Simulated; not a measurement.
# OsO2, single run

Launch command:

```bash
dft run input.yaml --threads 1 --pin off --max-ram 2560MiB --backend cpu --events-out ev --progress --plain --runs-dir out
```

Input:

```yaml
crystal:
  lattice:
    - [4.67191773, 0.0, 0.0]
    - [0.0, 4.67191773, 0.0]
    - [0.0, 0.0, 3.07109295]
  atoms:
    - { symbol: Os, position: [0.0, 0.0, 0.0], spin: -0.9 }
    - { symbol: Os, position: [0.5, 0.5, 0.5], spin: 0.9 }
    - { symbol: O, position: [0.304, 0.304, 0.0] }
    - { symbol: O, position: [0.696, 0.696, 0.0] }
    - { symbol: O, position: [0.804, 0.196, 0.5] }
    - { symbol: O, position: [0.196, 0.804, 0.5] }
kpoints:
  mp_grid: { grid: [4, 4, 6], shift: [0, 0, 0] }
magnetization:
  spin_polarized: true
scf:
  occupations: { method: fermi_dirac }
  max_iter: 50
hamiltonian:
  pseudopotentials: { kind: paw }
  xc: pbe
  hubbard:
    projectors: all-electron-ortho-atomic
    sites: [{ species: Os, l: d, u_eff: 3.59 }]
basis:
  ecutwfc: 420
  ecutrho_ratio: 2
output:
  forces: true
  stress: true
  eigenvalues: true
```

Origin of the cell: a known structure type with other elements, at an estimated volume, so it need not be a known compound.

The smearing width isn't typed, so it takes its default of 0.1 eV.

Output (shortened):

```
SCF iter   1: F=—  HF=-25026.041129 eV  Δρ=4.16e-2  dr2=1.91e0  dr2_m=1.70e-1  M=0.000 μB ∫|m|=1.717 μB  defer=2
SCF iter   2: F=—  HF=-25026.643349 eV  Δρ=3.15e-2  dr2=9.83e-1  dr2_m=1.03e-1  M=0.000 μB ∫|m|=1.782 μB  defer=2
SCF iter   3: F=—  HF=-25026.973563 eV  Δρ=1.40e-2  dr2=1.56e-1  dr2_m=7.04e-2  M=-0.000 μB ∫|m|=1.930 μB  defer=5
SCF iter   4: F=—  HF=-25027.286140 eV  Δρ=7.06e-3  dr2=4.47e-2  dr2_m=1.86e-2  M=0.000 μB ∫|m|=2.168 μB  defer=30
[… 11 lines left out …]
SCF iter  16: F=—  HF=-25028.075827 eV  Δρ=8.32e-5  dr2=3.04e-5  dr2_m=2.97e-7  M=0.000 μB ∫|m|=3.193 μB  defer=42
SCF iter  17: F=—  HF=-25028.075839 eV  Δρ=3.92e-5  dr2=5.10e-6  dr2_m=1.25e-7  M=-0.000 μB ∫|m|=3.194 μB  defer=42
SCF iter  18: F=—  HF=-25028.075844 eV  Δρ=8.79e-6  dr2=1.05e-7  dr2_m=1.80e-8  M=0.000 μB ∫|m|=3.193 μB  defer=42
SCF iter  19: F=-25028.075844 eV  HF=-25028.075844 eV  Δρ=2.49e-6  dr2=4.89e-9  dr2_m=8.63e-10  M=-0.000 μB ∫|m|=3.193 μB
an SCF along what the orbitals of the run's state read of its open shells (or to have them read: on a GPU, or by another smearing), with 4 of the crystal's symmetry operations given up (34 k- […]
SCF converged after 19 iterations
Magnetization: -0.0000 μB (28.0000 up, 28.0000 down)
Absolute magnetization: 3.2044 μB (∫|ρ↑−ρ↓|, with the PAW one-centre terms)
Spin contamination: 1.6052 ħ² per cell (⟨S²⟩ above its minimum at these occupations)
Per-site moments (μB) at R_I (Å): [(-0.930139, 0.828529), (0.930139, 0.828529), (0.025528, 0.828529), (0.025528, 0.828529), (-0.025528, 0.828529), (-0.025528, 0.828529)]
Free energy (F): -25028.075844 eV
Harris-Foulkes:  -25028.075844 eV  (|F-HF|=1.32e-9)
[… 25 lines left out …]
  atom   4  O      0.431728     0.431728     0.000000
  atom   5  O     -0.431717     0.431717     0.000000
  atom   6  O      0.431717    -0.431717     0.000000
  max |Σ_I F_I| component: 5.55e-17 eV/Å
--- Stress (GPa, compression-positive) ---
       -2.837223       0.000114       0.000000
        0.000114      -2.837223       0.000000
        0.000000       0.000000      18.880028
  P = ⅓ Tr σ = 4.4019 GPa (44.019 kbar)
Occupation matrices written to <dir>
settings of this run that can trade accuracy for cost: basis.ecutrho_ratio < 4. Do not mix this run's numbers with those of runs without the same settings; the input reference describes each key
```

Q: What is wrong with this input?

A: It holds a density cutoff below four times the waves': `basis.ecutrho_ratio` typed as 2. The run converged. Its numbers aren't properties of the system.

The run took 61 s on 1 thread of Arm Neoverse V1, with other jobs on the host, peak memory 0.7 GiB, from the program's own first density.
